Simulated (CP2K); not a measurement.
The system is PtS.

```
Pt S
1.0
     3.77249    0.00000    0.00000
     1.88624    3.26707    0.00000
     1.88624    1.08902    3.08022
Pt S
1 1
Direct
  0.50000 0.50000 0.50000
  0.00000 0.00000 0.00000
```

The cell comes from a database or a generator and needn't be the stable form of this composition.

Base run:

* Program: CP2K 2026.2
* Functional: BLYP
* Potentials or basis: POTENTIAL_UZH Pt GTH-PBE-q18, S GTH-PBE-q6; TZVP-MOLOPT-PBE-GTH basis
* Density cutoff: 9184 eV
* k mesh: 9 × 9 × 9
* Occupations: fermi-dirac, width 0.05 eV
* Spin: no spin polarisation

Its results: band gap on the k mesh none (metal or under the smearing width); pressure -8.2 GPa.

Question: The run is repeated on the same cell with these changes: functional from BLYP to rev-vdW-DF2. What comes out?

Answer: Band gap on the k mesh none (metal or under the smearing width); pressure -17.0 GPa.

Caveats: the potentials were made for another functional, which shifts forces and pressure; the basis of atomic orbitals isn't converged, which shifts pressures, moduli and gaps.

Not every run made on this cell is shown here.

Wall time of the runs with 2 atoms in the input: BLYP single point, 30 s; rev-vdW-DF2 single point, 33 s. They ran on one thread of Arm Neoverse V1. Launch command: `OMP_NUM_THREADS=1 cp2k.psmp -i pts_scf.inp -o pts_scf.out`. Each time covers all that its run computed. The hosts were shared, so the times are rough.
